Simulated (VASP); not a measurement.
# Settings for MgO: quasi-harmonic thermal expansion

MgO, Fm-3m (no. 225), 2 atoms in the cell. LDA, quasi-harmonic thermal expansion; PAW potentials Mg, O (LDA set). VASP 6.6.1.

Wanted: linear expansion at 300 K within 6 %; zero point expansion within 0.03 % of volume.

Geometry: relaxed with this functional.

The series start from Plane-wave cutoff (eV): 520; k mesh: 8x8x8; Projectors in real space: False; Supercell: 2x2x2. Each series keeps the choices made before it, and each single choice may use up half of a tolerance. Times cover all steps of a run.

## Plane-wave cutoff (eV)

| Plane-wave cutoff (eV) | Linear expansion at 300 K (10⁻⁶/K) | Zero point expansion (% of volume) | Time (s) |
|---|---|---|---|
| 400 | 10.86 | 1.215 | 293 |
| 520 | 10.38 | 1.162 | 614 |
| 640 (reference) | 10.57 | 1.180 | 558 |

Chosen: 640; the next looser run is off by more than half of the tolerance, so convergence isn't shown beyond this value.

## k mesh

| k mesh | Linear expansion at 300 K (10⁻⁶/K) | Zero point expansion (% of volume) | Time (s) |
|---|---|---|---|
| 6x6x6 | 10.57 | 1.179 | 321 |
| 8x8x8 | 10.57 | 1.180 | 558 |
| 12x12x12 (reference) | 10.57 | 1.180 | 1140 |

Chosen: 6x6x6, the loosest value from which every tighter one stays within half of the tolerance.

## Projectors in real space

| Projectors in real space | Linear expansion at 300 K (10⁻⁶/K) | Zero point expansion (% of volume) | Time (s) |
|---|---|---|---|
| False | 10.57 | 1.179 | 321 |
| Auto | 9.274 | 1.031 | 488 |

Chosen: False; no other choice that stays within half of the tolerance saves 30 % of the time.

## Supercell

| Supercell | Linear expansion at 300 K (10⁻⁶/K) | Zero point expansion (% of volume) |
|---|---|---|
| 2x2x2 | 10.57 | 1.179 |
| 3x3x3 (reference) | 10.37 | 1.180 |

Chosen: 2x2x2.

A joint check of all choices isn't shown.

## The input

INCAR.step1:
```
PREC = Accurate
ENCUT = 600
EDIFF = 1E-7
ISMEAR = 0
SIGMA = 0.02
LREAL = F
LASPH = T
ALGO = Normal
NELM = 120
LWAVE = F
LCHARG = F
GGA = CA
KPAR = 8
ISIF = 2
```

INCAR.step7, as INCAR.step1 but for:
```
- ENCUT = 600
- KPAR = 8
+ ENCUT = 640
+ LPHON_DISPERSION = T
+ PHON_NWRITE = -2
+ KPAR = 2
+ IBRION = 6
+ NFREE = 2
+ POTIM = 0.015
+ NSW = 1
```

KPOINTS.step1:
```
k-points
0
Gamma
  12 12 12
```

KPOINTS.step7:
```
Automatic mesh
0
Gamma
  3 3 3
  0 0 0
```

QPOINTS:
```
q mesh
0
Gamma
  12 12 12
  0 0 0
```

POSCAR.step1:
```
MgO
 1.0000000000000000
     0.0000000000000000    2.0509845248725753    2.0509845248725753
     2.0509845248725753   -0.0000000000000000    2.0509845248725753
     2.0509845248725753    2.0509845248725753    0.0000000000000000
 Mg  O
   1   1
Direct
  0.0000000000000000  0.0000000000000000 -0.0000000000000000
  0.5000000000000000  0.5000000000000000  0.5000000000000000
```

POSCAR.step2:
```
MgO
 1.0000000000000000
     0.0000000000000000    2.0649848526550785    2.0649848526550785
     2.0649848526550785   -0.0000000000000000    2.0649848526550785
     2.0649848526550785    2.0649848526550785    0.0000000000000000
 Mg  O
   1   1
Direct
  0.0000000000000000  0.0000000000000000 -0.0000000000000000
  0.5000000000000000  0.5000000000000000  0.5000000000000000
```

POSCAR.step3:
```
MgO
 1.0000000000000000
     0.0000000000000000    2.0787978710192223    2.0787978710192223
     2.0787978710192223   -0.0000000000000000    2.0787978710192223
     2.0787978710192223    2.0787978710192223    0.0000000000000000
 Mg  O
   1   1
Direct
  0.0000000000000000  0.0000000000000000 -0.0000000000000000
  0.5000000000000000  0.5000000000000000  0.5000000000000000
```

POSCAR.step4:
```
MgO
 1.0000000000000000
     0.0000000000000000    2.0924297219736014    2.0924297219736014
     2.0924297219736014   -0.0000000000000000    2.0924297219736014
     2.0924297219736014    2.0924297219736014    0.0000000000000000
 Mg  O
   1   1
Direct
  0.0000000000000000  0.0000000000000000 -0.0000000000000000
  0.5000000000000000  0.5000000000000000  0.5000000000000000
```

POSCAR.step5:
```
MgO
 1.0000000000000000
     0.0000000000000000    2.1058862314900200    2.1058862314900200
     2.1058862314900200   -0.0000000000000000    2.1058862314900200
     2.1058862314900200    2.1058862314900200    0.0000000000000000
 Mg  O
   1   1
Direct
  0.0000000000000000  0.0000000000000000 -0.0000000000000000
  0.5000000000000000  0.5000000000000000  0.5000000000000000
```

POSCAR.step6:
```
MgO
 1.0000000000000000
     0.0000000000000000    2.1191729314408669    2.1191729314408669
     2.1191729314408669   -0.0000000000000000    2.1191729314408669
     2.1191729314408669    2.1191729314408669    0.0000000000000000
 Mg  O
   1   1
Direct
  0.0000000000000000  0.0000000000000000 -0.0000000000000000
  0.5000000000000000  0.5000000000000000  0.5000000000000000
```

POSCAR.step7:
```
MgO
 1.0000000000000000
     0.0000000000000000    4.1019690497451506    4.1019690497451506
     4.1019690497451506    0.0000000000000000    4.1019690497451506
     4.1019690497451506    4.1019690497451506    0.0000000000000000
 Mg  O
   8   8
Direct
  0.0000000000000000  0.0000000000000000 -0.0000000000000000
  0.0000000000000000  0.0000000000000000  0.4999999999999999
  0.0000000000000000  0.4999999999999999 -0.0000000000000000
  0.0000000000000001  0.5000000000000000  0.4999999999999998
  0.4999999999999999  0.0000000000000000 -0.0000000000000000
  0.5000000000000000  0.0000000000000001  0.4999999999999998
  0.4999999999999999  0.4999999999999999 -0.0000000000000000
  0.4999999999999999  0.4999999999999999  0.4999999999999999
  0.2500000000000000  0.2500000000000000  0.2500000000000000
  0.2500000000000000  0.2500000000000000  0.7500000000000000
  0.2500000000000000  0.7500000000000000  0.2500000000000000
  0.2500000000000000  0.7500000000000000  0.7500000000000000
  0.7500000000000000  0.2500000000000000  0.2500000000000000
  0.7500000000000000  0.2500000000000000  0.7500000000000000
  0.7500000000000000  0.7500000000000000  0.2500000000000000
  0.7500000000000000  0.7500000000000000  0.7500000000000000
```

POSCAR.step8:
```
MgO
 1.0000000000000000
     0.0000000000000000    4.1299697053101569    4.1299697053101569
     4.1299697053101569    0.0000000000000000    4.1299697053101569
     4.1299697053101569    4.1299697053101569    0.0000000000000000
 Mg  O
   8   8
Direct
  0.0000000000000000  0.0000000000000000 -0.0000000000000000
  0.0000000000000000  0.0000000000000000  0.4999999999999999
  0.0000000000000000  0.4999999999999999 -0.0000000000000000
 -0.0000000000000002  0.4999999999999998  0.5000000000000002
  0.4999999999999999  0.0000000000000000 -0.0000000000000000
  0.4999999999999998 -0.0000000000000002  0.5000000000000002
  0.4999999999999999  0.4999999999999999 -0.0000000000000000
  0.4999999999999999  0.4999999999999999  0.4999999999999999
  0.2500000000000000  0.2500000000000000  0.2500000000000000
  0.2499999999999997  0.2499999999999997  0.7500000000000002
  0.2499999999999999  0.7500000000000002  0.2500000000000001
  0.2499999999999999  0.7500000000000001  0.7500000000000000
  0.7500000000000002  0.2499999999999999  0.2500000000000001
  0.7500000000000001  0.2499999999999999  0.7500000000000000
  0.7500000000000002  0.7500000000000002  0.2499999999999998
  0.7500000000000000  0.7500000000000000  0.7500000000000001
```

POSCAR.step9:
```
MgO
 1.0000000000000000
     0.0000000000000000    4.1575957420384446    4.1575957420384446
     4.1575957420384446    0.0000000000000000    4.1575957420384446
     4.1575957420384446    4.1575957420384446    0.0000000000000000
 Mg  O
   8   8
Direct
  0.0000000000000000  0.0000000000000000 -0.0000000000000000
  0.0000000000000000  0.0000000000000000  0.4999999999999999
  0.0000000000000000  0.4999999999999999 -0.0000000000000000
  0.0000000000000000  0.5000000000000001  0.4999999999999999
  0.4999999999999999  0.0000000000000000 -0.0000000000000000
  0.5000000000000001  0.0000000000000000  0.4999999999999999
  0.4999999999999999  0.4999999999999999 -0.0000000000000000
  0.4999999999999999  0.4999999999999999  0.4999999999999999
  0.2500000000000000  0.2500000000000000  0.2500000000000000
  0.2500000000000003  0.2500000000000003  0.7499999999999998
  0.2500000000000001  0.7499999999999998  0.2499999999999999
  0.2500000000000004  0.7500000000000002  0.7499999999999997
  0.7499999999999998  0.2500000000000001  0.2499999999999999
  0.7500000000000002  0.2500000000000004  0.7499999999999997
  0.7499999999999998  0.7499999999999998  0.2500000000000002
  0.7500000000000000  0.7500000000000000  0.7499999999999999
```

POSCAR.step10:
```
MgO
 1.0000000000000000
     0.0000000000000000    4.1848594439472029    4.1848594439472029
     4.1848594439472029    0.0000000000000000    4.1848594439472029
     4.1848594439472029    4.1848594439472029    0.0000000000000000
 Mg  O
   8   8
Direct
  0.0000000000000000  0.0000000000000000 -0.0000000000000000
  0.0000000000000000  0.0000000000000000  0.4999999999999999
  0.0000000000000000  0.4999999999999999 -0.0000000000000000
  0.0000000000000000  0.5000000000000001  0.4999999999999999
  0.4999999999999999  0.0000000000000000 -0.0000000000000000
  0.5000000000000001  0.0000000000000000  0.4999999999999999
  0.4999999999999999  0.4999999999999999 -0.0000000000000000
  0.4999999999999999  0.4999999999999999  0.4999999999999999
  0.2500000000000000  0.2500000000000000  0.2500000000000000
  0.2500000000000001  0.2500000000000001  0.7500000000000000
  0.2500000000000002  0.7500000000000002  0.2499999999999999
  0.2500000000000001  0.7500000000000002  0.7500000000000000
  0.7500000000000002  0.2500000000000002  0.2499999999999999
  0.7500000000000003  0.2500000000000002  0.7499999999999999
  0.7500000000000000  0.7500000000000000  0.2500000000000001
  0.7500000000000000  0.7500000000000000  0.7500000000000000
```

POSCAR.step11:
```
MgO
 1.0000000000000000
     0.0000000000000000    4.2117724629800399    4.2117724629800399
     4.2117724629800399    0.0000000000000000    4.2117724629800399
     4.2117724629800399    4.2117724629800399    0.0000000000000000
 Mg  O
   8   8
Direct
  0.0000000000000000  0.0000000000000000 -0.0000000000000000
  0.0000000000000000  0.0000000000000000  0.4999999999999999
  0.0000000000000000  0.4999999999999999 -0.0000000000000000
  0.0000000000000001  0.5000000000000000  0.4999999999999998
  0.4999999999999999  0.0000000000000000 -0.0000000000000000
  0.5000000000000000  0.0000000000000001  0.4999999999999998
  0.4999999999999999  0.4999999999999999 -0.0000000000000000
  0.4999999999999999  0.4999999999999999  0.4999999999999999
  0.2500000000000000  0.2500000000000000  0.2500000000000000
  0.2500000000000000  0.2500000000000000  0.7500000000000000
  0.2500000000000000  0.7500000000000000  0.2500000000000000
  0.2500000000000000  0.7500000000000000  0.7500000000000000
  0.7500000000000000  0.2500000000000000  0.2500000000000000
  0.7500000000000000  0.2500000000000000  0.7500000000000000
  0.7500000000000000  0.7500000000000000  0.2500000000000000
  0.7500000000000000  0.7500000000000000  0.7500000000000000
```

POSCAR.step12:
```
MgO
 1.0000000000000000
     0.0000000000000000    4.2383458628817339    4.2383458628817339
     4.2383458628817339    0.0000000000000000    4.2383458628817339
     4.2383458628817339    4.2383458628817339    0.0000000000000000
 Mg  O
   8   8
Direct
  0.0000000000000000  0.0000000000000000 -0.0000000000000000
  0.0000000000000000  0.0000000000000000  0.4999999999999999
  0.0000000000000000  0.4999999999999999 -0.0000000000000000
 -0.0000000000000001  0.4999999999999999  0.5000000000000001
  0.4999999999999999  0.0000000000000000 -0.0000000000000000
  0.4999999999999999 -0.0000000000000001  0.5000000000000001
  0.4999999999999999  0.4999999999999999 -0.0000000000000000
  0.4999999999999999  0.4999999999999999  0.4999999999999999
  0.2500000000000000  0.2500000000000000  0.2500000000000000
  0.2499999999999998  0.2499999999999998  0.7500000000000002
  0.2500000000000000  0.7500000000000002  0.2500000000000001
  0.2500000000000000  0.7500000000000001  0.7500000000000000
  0.7500000000000002  0.2500000000000000  0.2500000000000001
  0.7500000000000001  0.2500000000000000  0.7500000000000000
  0.7500000000000002  0.7500000000000002  0.2499999999999999
  0.7500000000000000  0.7500000000000000  0.7500000000000001
```

Commands (each step's output is kept before the next begins):
```
cat potpaw_LDA.64/Mg/POTCAR potpaw_LDA.64/O/POTCAR > POTCAR
cp INCAR.step1 INCAR
cp KPOINTS.step1 KPOINTS
cp POSCAR.step1 POSCAR
mpirun -np 8 vasp_std > vasp.out
rm WAVECAR CHG
cp POSCAR.step2 POSCAR
mpirun -np 8 vasp_std > vasp.out
rm WAVECAR CHG
cp POSCAR.step3 POSCAR
mpirun -np 8 vasp_std > vasp.out
rm WAVECAR CHG
cp POSCAR.step4 POSCAR
mpirun -np 8 vasp_std > vasp.out
rm WAVECAR CHG
cp POSCAR.step5 POSCAR
mpirun -np 8 vasp_std > vasp.out
rm WAVECAR CHG
cp POSCAR.step6 POSCAR
mpirun -np 8 vasp_std > vasp.out
rm WAVECAR CHG
cp INCAR.step7 INCAR
cp KPOINTS.step7 KPOINTS
cp POSCAR.step7 POSCAR
mpirun -np 8 vasp_std > vasp.out
rm WAVECAR CHG
cp POSCAR.step8 POSCAR
mpirun -np 8 vasp_std > vasp.out
rm WAVECAR CHG
cp POSCAR.step9 POSCAR
mpirun -np 8 vasp_std > vasp.out
rm WAVECAR CHG
cp POSCAR.step10 POSCAR
mpirun -np 8 vasp_std > vasp.out
rm WAVECAR CHG
cp POSCAR.step11 POSCAR
mpirun -np 8 vasp_std > vasp.out
rm WAVECAR CHG
cp POSCAR.step12 POSCAR
mpirun -np 8 vasp_std > vasp.out
```

Limits: the static energies keep one cutoff and one mesh throughout; the series move the phonon steps alone; the cell was relaxed beforehand at a higher cutoff and on a dense mesh; whether these settings would do for relaxing it wasn't tried.

The chosen input took VASP 6.6.1 321 s on 8 cores (Intel Xeon Platinum 8375C @ 2.90GHz (Ice Lake)), a shared host.
